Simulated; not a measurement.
The cell is B4Sb3P, ordered on the zincblende lattice (P-43m) with 8 atoms a cell; cell and atoms were relaxed with r2SCAN. Space group P-43m (No. 215), cubic; a = 5.069 Å in the conventional setting, 16.28 Å³ an atom. P has 4 B at 2.04 Å; B has 1 P at 2.04 Å and 3 Sb at 2.25 Å; Sb has 4 B at 2.25 Å.

```cif
data_structure
_symmetry_space_group_name_H-M 'P-43m'
_symmetry_Int_Tables_number 215
_cell_length_a 5.0689
_cell_length_b 5.0689
_cell_length_c 5.0689
_cell_angle_alpha 90.000
_cell_angle_beta 90.000
_cell_angle_gamma 90.000
_cell_volume 130.24
loop_
_atom_site_label
_atom_site_type_symbol
_atom_site_symmetry_multiplicity
_atom_site_Wyckoff_symbol
_atom_site_fract_x
_atom_site_fract_y
_atom_site_fract_z
_atom_site_occupancy
P1 P 1 a 0.00000 0.00000 0.00000 1
B1 B 4 e 0.76814 0.76814 0.76814 1
Sb1 Sb 3 c 0.50000 0.50000 0.00000 1
```

The questions ask for values computed with an electronic-structure code on this geometry. The calculation is non-magnetic, and the structure need not be a phase that has been made.

Given (6×6×6 mesh): The PBE gap is indirect, 0.82 eV (Γ to Γ–X (0.40 of the way from Γ)), below the direct gap of 0.89 eV at Γ.

(1) What does PBE+SOC give for the gap (6×6×6 mesh)?

(2) Estimate the gap with r2SCAN on 6×6×6.

(3) Estimate the gap with HSE06 on 4×4×4.

(4) Estimate the gap with PBE0 on 4×4×4.

(5) What do these levels agree on?

Answers

(1) With PBE+SOC the valence top lies at Γ and the conduction bottom at Γ–X (0.37 of the way from Γ), 0.75 eV higher; the smallest vertical gap, at Γ, is 0.82 eV. The gap differs by -0.07 eV from PBE's.

(2) With r2SCAN the valence top lies at Γ and the conduction bottom at Γ–X (0.37 of the way from Γ), 0.93 eV higher; the smallest vertical gap, at Γ, is 0.99 eV. The gap differs by +0.11 eV from PBE's.

(3) With HSE06 the valence top lies at Γ and the conduction bottom at Γ–X (0.37 of the way from Γ), 1.33 eV higher; the smallest vertical gap, at Γ, is 1.37 eV. The gap differs by +0.51 eV from PBE's.

(4) The PBE0 gap is indirect, 1.98 eV (Γ to Γ–X (0.37 of the way from Γ)), below the direct gap of 2.02 eV at Γ. The gap differs by +1.16 eV from PBE's.

(5) r2SCAN covers 22 % of the step from PBE to HSE06, while HSE06 needs about 11 times r2SCAN's rough cost (on a coarser mesh). Spin-orbit coupling moves the least or the direct gap by up to 0.07 eV, so it is at the margin where a tenth of an eV counts. All these functionals give a gap of the same kind, indirect.

Only the levels marked +SOC include spin-orbit coupling.

Where an edge lies off the special points, it is a point of the mesh or the k point where a search put PBE's edge or least direct gap, reused for the other functionals, whose own edges may lie a little apart.

The meshes of the hybrids are coarse, so their gaps aren't converged to the digits shown.

Cost: 7 timed runs behind this (inputs of 8 atoms) took 7.8 to 86 s of wall time each (median 16 s), on 4 threads of Arm Neoverse V2. For example: r2SCAN single point, 7.8 s; PBE band structure, 7.8 s; r2SCAN relaxation, 11 s; PBE relaxation, 16 s; HSE06 single point, 85 s; PBE0 single point, 86 s. Launch command: `dft run input.yaml --threads 4 --pin off --max-ram 6451MiB --backend cpu --events-out ev --progress --plain --runs-dir out`. The times give a sense of scale, and aren't a controlled comparison. The hosts were shared, and the program was a development build.
